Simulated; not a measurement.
Theory: DFT PBE, scalar-relativistic, plane waves, PAW. All cells share a 420 eV cutoff and Γ-centred k meshes spaced at most about 0.3 Å⁻¹ (2π included). No spin polarisation.

All energies are static (0 K, no zero-point motion).

Two forms of SrCl2 were relaxed alike.

A.

```
CELL_PARAMETERS angstrom
4.45092 0.00000 0.00000
-2.22546 3.85461 0.00000
0.00000 0.00000 6.54094
ATOMIC_POSITIONS crystal
Sr 0.00000 0.00000 0.50000
Cl 0.66667 0.33333 0.71371
Cl 0.33333 0.66667 0.28629
```

B.

```
CELL_PARAMETERS angstrom
4.47050 0.00000 0.00000
-2.23525 3.87157 0.00000
0.00000 0.00000 12.21704
ATOMIC_POSITIONS crystal
Sr 0.33333 0.66667 0.12002
Sr 0.66667 0.33333 0.62002
Cl 0.66667 0.33333 0.23368
Cl 0.33333 0.66667 0.73368
Cl 0.00000 0.00000 0.50730
Cl 0.00000 0.00000 0.00730
```

Question: Which form is favoured at zero pressure, and by what margin per atom?

Answer: They are level within the accuracy (3 meV/atom apart, with B the lower in these runs). A has the cadmium iodide type, space group P-3m1 (No. 164), 37.4 Å³/atom and a gap of 5.34 eV on its mesh; B has space group P6_3mc (No. 186), 35.2 Å³/atom and a gap of 5.24 eV. Counting Cl atoms around Sr (those within 1.25 times the shortest such distance or 1.15 times the sum of covalent radii), A and B both have Sr 6. Both come from invented guesses. The lowest form computed isn't among them: it has the fluorite type, space group Fm-3m (No. 225), 29.1 Å³/atom, is reached from a cell as deposited in COD and lies 44 meV/atom below the best shown.

No dispersion correction is applied, so the spacing and binding between layers, chains or molecules are poorly described (P-3m1, P6_3mc), and this can change margins and order among such cells. Kohn–Sham gaps at this level usually fall short of measured ones. Cells relaxed within their symmetry can be saddle points. Some structure types and database cells were kept out of the candidates from the start, so a known form may be missing.
